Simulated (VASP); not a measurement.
# BaTiO3: X-ray absorption with a core hole, part 2 of 3

Wanted: the near-edge structure of BaTiO3. The cell has space group P4/mmm. Within 0.03 Å the cell has the higher symmetry Pm-3m, so small anisotropies below come from that deviation of the entry. The start is a cell from a database of measured crystal structures.

VASP 6.6.1, plane waves and PAW; the level of theory is named at each step.

So far: The starting structure; Supercell without a hole.

## (3) K edge, Wyckoff site O e, full hole

This step: supercell core-hole method, PBE, full hole, no spin polarisation; plane waves and PAW (O, Ba_sv_GW, Ti_sv, O) (VASP 6.6.1).

One core electron is taken from the first atom, which POSCAR lists as a species of its own, and NELECT stays that of the neutral valence shell, so the cell is charged against a background. NBANDS covers the range above the edge. The first density still holds the charge taken from the core, which is what the BRMIX lines of the log report.

Input file INCAR:

```
SYSTEM = BaTiO3
PREC = Accurate
ENCUT = 400
EDIFF = 1E-06
NELM = 100
ISMEAR = 0
SIGMA = 0.05
LREAL = .FALSE.
ALGO = Normal
GGA = PE
NBANDS = 120
LASPH = .TRUE.
LWAVE = .FALSE.
LCHARG = .FALSE.
KPAR = 2
ICORELEVEL = 2
CLNT = 1
CLN = 1
CLL = 0
CLZ = 1
CH_LSPEC = .TRUE.
CH_NEDOS = 1500
CH_SIGMA = 0.5
NELECT = 80
```

Input file POSCAR:

```
BaTiO3
1.0
   -3.9998000000      3.9998000000      0.0000000000
   -3.9998000000     -3.9998000000      0.0000000000
    3.9998000000      0.0000000000      4.0180000000
O Ba Ti O
1 2 2 5
Direct
    0.0000000000      0.5000000000      0.5000000000
    0.5000000000      0.5000000000      0.0000000000
    0.0000000000      0.0000000000      0.0000000000
    0.7500000000      0.2500000000      0.5000000000
    0.2500000000      0.7500000000      0.5000000000
    0.5000000000      0.0000000000      0.5000000000
    0.5000000000      0.5000000000      0.5000000000
    0.0000000000      0.0000000000      0.5000000000
    0.5000000000      0.0000000000      0.0000000000
    0.0000000000      0.5000000000      0.0000000000
```

Input file KPOINTS:

```
Automatic mesh
0
Gamma
3 3 3
0 0 0
```

PAW data sets: O, Ba_sv_GW, Ti_sv and O (PBE family, release 64).

Command:

```
$ mpirun -np 8 vasp_std
```

What it wrote:

```text
[banner, memory and clock lines left out]
running    8 mpi-ranks, on    1 nodes
 distrk:  each k-point on    4 cores,    2 groups
 distr:  one band on    1 cores,    4 groups

 POSCAR found type information on POSCAR O BaTiO
 POSCAR found :  4 types and      10 ions
|                                                                             |
|           W    W    AA    RRRRR   N    N  II  N    N   GGGG   !!!           |
|           W    W   A  A   R    R  NN   N  II  NN   N  G    G  !!!           |
|           W    W  A    A  R    R  N N  N  II  N N  N  G       !!!           |
|           W WW W  AAAAAA  RRRRR   N  N N  II  N  N N  G  GGG   !            |
|           WW  WW  A    A  R   R   N   NN  II  N   NN  G    G                |
|           W    W  A    A  R    R  N    N  II  N    N   GGGG   !!!           |
|                                                                             |
|     For optimal performance we recommend to set                             |
|       NCORE = 2 up to number-of-cores-per-socket                            |
|     NCORE specifies how many cores store one orbital (NPAR=cpu/NCORE).      |
|     This setting can greatly improve the performance of VASP for DFT.       |
|     The default, NCORE=1 might be grossly inefficient on modern             |
|     multi-core architectures or massively parallel machines. Do your        |
|     Unfortunately you need to use the default for GW and RPA                |
|     calculations (for HF NCORE is supported but not extensively tested      |
|     yet).                                                                   |
|                                                                             |

 LDA part: xc-table for (Slater+PW92), standard interpolation
 POSCAR, INCAR and KPOINTS ok, starting setup
 FFT: planning ... GRIDC
 FFT: planning ... GRID_SOFT
 FFT: planning ... GRID
 WAVECAR not read
 entering main loop
       N       E                     dE             d eps       ncg     rms          rms(c)
DAV:   1     0.773992007494E+03    0.77399E+03   -0.23411E+04  1920   0.619E+02
DAV:   2    -0.127963458206E+03   -0.90196E+03   -0.78998E+03  1992   0.241E+02
DAV:   3    -0.251016846286E+03   -0.12305E+03   -0.11768E+03  2112   0.955E+01
DAV:   4    -0.261425126436E+03   -0.10408E+02   -0.10149E+02  3400   0.241E+01
DAV:   5    -0.261657025356E+03   -0.23190E+00   -0.23165E+00  2840   0.389E+00BRMIX: very serious problems
 the old and the new charge density differ
 old charge density:    81.00000 new   80.00000
BRMIX: very serious problems
 the old and the new charge density differ
 old charge density:    81.00000 new   80.00000
    0.387E+01
DAV:   6    -0.228381884697E+03    0.33275E+02   -0.27859E+01  2888   0.352E+01    0.139E+01
DAV:   7    -0.227875667137E+03    0.50622E+00   -0.10068E+01  2312   0.142E+01    0.989E+00
DAV:   8    -0.227105808367E+03    0.76986E+00   -0.10272E+00  2320   0.573E+00    0.439E+00
DAV:   9    -0.227103591233E+03    0.22171E-02   -0.35098E-01  2640   0.178E+00    0.217E+00
DAV:  10    -0.227118765278E+03   -0.15174E-01   -0.44967E-02  2296   0.108E+00    0.104E+00
DAV:  11    -0.227105853128E+03    0.12912E-01   -0.16370E-02  2120   0.873E-01    0.286E-01
DAV:  12    -0.227105334359E+03    0.51877E-03   -0.17285E-03  2728   0.160E-01    0.156E-01
DAV:  13    -0.227105298714E+03    0.35645E-04   -0.19312E-04  2808   0.551E-02    0.737E-02
DAV:  14    -0.227105275371E+03    0.23344E-04   -0.58592E-05  2608   0.503E-02    0.241E-02
DAV:  15    -0.227105268719E+03    0.66515E-05   -0.28989E-05  2264   0.295E-02    0.123E-02
DAV:  16    -0.227105267818E+03    0.90162E-06   -0.33538E-06  2272   0.903E-03
   1 F= -.22710527E+03 E0= -.22710527E+03  d E =-.389100E-20
 Starting Core_Hole_Spec
 Ending Core_Hole_Spec
```

The job ended after 55 s (8 MPI ranks of AMD EPYC 7R43, shared host; peak memory 1.2 GiB; 7.1 min of CPU time).

From OUTCAR (step 3):

```text
NELECT = 80

 ion  position               nearest neighbor table
   1  0.000  0.500  0.500-   4 2.00   5 2.00
   2  0.500  0.500  0.000-
   3  0.000  0.000  0.000-
   4  0.750  0.250  0.500-   1 2.00   6 2.00   7 2.00   8 2.00  10 2.01   9 2.01
   5  0.250  0.750  0.500-   1 2.00   6 2.00   7 2.00   8 2.00   9 2.01  10 2.01
   6  0.500  0.000  0.500-   4 2.00   5 2.00
   7  0.500  0.500  0.500-   4 2.00   5 2.00
   8  0.000  0.000  0.500-   4 2.00   5 2.00
   9  0.500  0.000  0.000-   4 2.01   5 2.01
  10  0.000  0.500  0.000-   5 2.01   4 2.01

 Found      8 irreducible k-points:

   k-points           NKPTS =      8   k-points in BZ     NKDIM =      8   number of bands    NBANDS=    120

 the core state eigenenergies are
   1-  1s   -564.8832
   2-  1s -37234.6108  2s  -5872.0826  2p  -5263.2930  3s  -1227.5727  3p  -1032.5069
       3d   -749.4652  4s   -228.6639  4p   -165.7671  4d    -74.4997
   3-  1s -37234.6108  2s  -5872.0826  2p  -5263.2930  3s  -1227.5727  3p  -1032.5069
       3d   -749.4652  4s   -228.6639  4p   -165.7671  4d    -74.4997
   4-  1s  -4857.7898  2s   -526.7945  2p   -434.0534
   5-  1s  -4857.7898  2s   -526.7945  2p   -434.0534
   6-  1s   -498.9054
   7-  1s   -498.8262
   8-  1s   -498.8262
   9-  1s   -498.8092
  10-  1s   -498.8092

 E-fermi :   5.8347

 k-point     1 :       0.0000    0.0000    0.0000
  band No.  band energies     occupation
    ...
     36       4.8737      2.00000
     37       4.8825      2.00000
     38       5.4298      2.00000
     39       5.4367      2.00000
     40       5.5180      2.00000
     41       6.9684      0.00000
     42       6.9752      0.00000
     43       7.1001      0.00000
     44       8.8731      0.00000
     45       9.1589      0.00000
    ...

 k-point     2 :       0.3333    0.0000    0.0000
  band No.  band energies     occupation
    ...
     36       4.2439      2.00000
     37       4.7626      2.00000
     38       4.8777      2.00000
     39       4.9601      2.00000
     40       5.1304      2.00000
     41       7.6614      0.00000
     42       7.7385      0.00000
     43       7.9197      0.00000
     44       8.7081      0.00000
     45       8.7466      0.00000
    ...

  Total      -11.2445173    -15.4096952    -16.0791856      0.0000000     -0.0000000      0.0000000
  in kB     -140.1312250   -192.0384314   -200.3817435      0.0000000     -0.0000000      0.0000000
  external PRESSURE =    -177.5171333 kB  Pullay stress =       0.0000000 kB

 POSITION                                       TOTAL-FORCE (eV/Angst)
 -----------------------------------------------------------------------------------
      0.00000     -1.99990      2.00900         0.000000      0.000000      0.000000
     -3.99980      0.00000      0.00000         0.000000     -0.000000      0.000000
      0.00000      0.00000      0.00000         0.000000     -0.000000      0.000000
     -1.99990      1.99990      2.00900         3.651117      0.000000      0.000000
     -1.99990     -1.99990      2.00900        -3.651117      0.000000      0.000000
      0.00000      1.99990      2.00900         0.000000      0.000000      0.000000
     -1.99990      0.00000      2.00900         0.000000      0.000000      0.000000
      1.99990      0.00000      2.00900         0.000000     -0.000000      0.000000
     -1.99990      1.99990      0.00000         0.000000      0.000000      0.000000
     -1.99990     -1.99990      0.00000         0.000000      0.000000      0.000000
 -----------------------------------------------------------------------------------
    total drift:                               -0.000000     -0.000000     -0.000000

  FREE ENERGIE OF THE ION-ELECTRON SYSTEM (eV)
  ---------------------------------------------------
  free  energy   TOTEN  =      -227.1052678176 eV

  energy  without entropy=     -227.1052678176  energy(sigma->0) =     -227.10526782

[... 7 parts as in an earlier step ...]

[... 4 further parts left out ...]
```

This step gave:

```yaml
free_energy_toten: -227.1053 eV
fermi_energy: 5.835 eV
```

The imaginary dielectric function times 10^5 has structure finer than the step of the table below, so its rows give means over 1 eV, whole bins alone (the curve runs from 516 to 561 eV). Peaks (eV: height): xx 524.5: 35.0, 526.2: 47.2, 536.4: 61.3; yy 523.0: 23.7, 528.5: 30.9, 531.6: 18.2, 536.2: 20.1, 538.2: 16.8, 543.5: 24.8, 551.6: 25.1; zz 523.0: 24.0, 528.6: 31.0, 531.6: 18.3, 536.2: 20.3, 538.1: 16.3, 543.5: 23.4, 551.7: 26.5.

Smoothed further by a Gaussian, to a width of roughly 1 to 1.2 eV in all; heights scale with one over the cell volume; the energy axis is the program's own, and the fall at its high end is where NBANDS ends. Imaginary dielectric function times 10^5 against photon energy; means over each step:

```
photon energy (eV)      xx       yy       zz
               518       0  0.00177  0.00178
               519       0    0.107    0.105
               520  1.3e-4    0.362    0.350
               521  0.0596    0.448    0.463
               522   0.932     8.50     8.72
               523    2.88     21.5     21.8
               524    22.1     8.42     8.37
               525    31.0    0.858    0.862
               526    42.6     3.66     3.88
               527    27.5     15.3     15.4
               528    10.8     27.5     27.1
               529    10.2     26.5     26.7
               530    8.01     10.5     10.6
               531    12.2     12.9     12.9
               532    5.30     15.4     15.6
               533    4.62     12.6     13.0
               534    6.36     13.0     12.8
               535    27.6     11.6     11.5
               536    53.8     18.0     18.1
               537    45.4     13.9     14.3
               538    17.9     15.6     15.2
               539    5.96     10.0     9.42
               540    3.62     6.32     6.01
               541    4.43     7.93     7.90
               542    2.87     9.64     10.3
               543    2.21     19.4     19.2
               544    5.87     19.3     18.1
               545    6.19     8.92     8.65
               546    4.80     7.83     7.83
               547    2.65     5.53     5.73
               548    5.43     4.15     4.34
               549    4.01     4.94     5.24
               550    5.87     12.6     13.5
               551    6.70     22.3     22.9
               552    5.74     22.3     23.6
               553    1.49     7.45     7.45
               554  0.0887    0.445    0.392
               555  2.6e-4  0.00123  0.00101
```

The smoothed xx curve reaches a tenth of its top at about 523 eV.

## (4) K edge, Wyckoff site O e, no hole

This step: supercell core-hole method, PBE, no hole, no spin polarisation; plane waves and PAW (O, Ba_sv_GW, Ti_sv, O) (VASP 6.6.1).

With CLZ = 0 the final states feel no hole, which shows what the hole does. NBANDS covers the range above the edge.

Changes to INCAR since step 3:

```diff
@@ -19,3 +19,3 @@
 CLL = 0
-CLZ = 1
+CLZ = 0
 CH_LSPEC = .TRUE.
@@ -23,2 +23 @@
 CH_SIGMA = 0.5
-NELECT = 80
```

POSCAR is that of step 3.

KPOINTS is that of step 3.

Command:

```
$ mpirun -np 8 vasp_std
```

What it wrote:

```text
[banner, memory and clock lines left out]
running    8 mpi-ranks, on    1 nodes
 distrk:  each k-point on    4 cores,    2 groups
 distr:  one band on    1 cores,    4 groups

 POSCAR found type information on POSCAR O BaTiO
 POSCAR found :  4 types and      10 ions
 [... a notice as in an earlier step ...]

 LDA part: xc-table for (Slater+PW92), standard interpolation
 POSCAR, INCAR and KPOINTS ok, starting setup
 FFT: planning ... GRIDC
 FFT: planning ... GRID_SOFT
 FFT: planning ... GRID
 WAVECAR not read
 entering main loop
       N       E                     dE             d eps       ncg     rms          rms(c)
DAV:   1     0.896505330569E+03    0.89651E+03   -0.23278E+04  1920   0.619E+02
DAV:   2     0.218649131970E+02   -0.87464E+03   -0.76433E+03  1976   0.237E+02
DAV:   3    -0.956849006485E+02   -0.11755E+03   -0.11208E+03  2144   0.923E+01
DAV:   4    -0.105390273505E+03   -0.97054E+01   -0.94607E+01  3336   0.234E+01
DAV:   5    -0.105637474209E+03   -0.24720E+00   -0.24693E+00  2744   0.358E+00    0.320E+01
DAV:   6    -0.841348380987E+02    0.21503E+02   -0.18574E+01  2720   0.305E+01    0.126E+01
DAV:   7    -0.834664529962E+02    0.66839E+00   -0.68347E+00  2400   0.120E+01    0.935E+00
DAV:   8    -0.833122416053E+02    0.15421E+00   -0.61225E-01  2664   0.281E+00    0.757E+00
DAV:   9    -0.831543935730E+02    0.15785E+00   -0.15845E-01  2536   0.365E+00    0.275E+00
DAV:  10    -0.831089325793E+02    0.45461E-01   -0.20880E-01  2352   0.157E+00    0.175E+00
DAV:  11    -0.830687443963E+02    0.40188E-01   -0.80638E-03  2368   0.807E-01    0.445E-01
DAV:  12    -0.830695053136E+02   -0.76092E-03   -0.59867E-03  2864   0.335E-01    0.348E-01
DAV:  13    -0.830685437219E+02    0.96159E-03   -0.17967E-03  2400   0.201E-01    0.221E-01
DAV:  14    -0.830684239197E+02    0.11980E-03   -0.91233E-05  2792   0.568E-02    0.131E-01
DAV:  15    -0.830684065054E+02    0.17414E-04   -0.16252E-04  2584   0.347E-02    0.202E-02
DAV:  16    -0.830684116771E+02   -0.51717E-05   -0.85626E-06  2608   0.130E-02    0.218E-02
DAV:  17    -0.830684026873E+02    0.89898E-05   -0.39572E-06  2592   0.171E-02    0.135E-02
DAV:  18    -0.830684019079E+02    0.77941E-06   -0.97919E-07  2104   0.335E-03
   1 F= -.83068402E+02 E0= -.83068402E+02  d E =-.376559E-37
 Starting Core_Hole_Spec
 Ending Core_Hole_Spec
```

The job ended after 60 s (8 MPI ranks; peak memory 1.2 GiB; 7.9 min of CPU time).

[end of part 2 of 3]

[Lines on the potential files, build, host, timing and source positions are cut from VASP's logs without a mark.]

[Logs are printed without paths, hosts, clocks, repeated set-up lines and the standing remarks that a program may print on its own settings, such as how far it seeks lower states.]

[Hosts, paths, dates, database ids (printed as entryN), source tags and the programs' standing remarks are cut or masked in the printed files.]
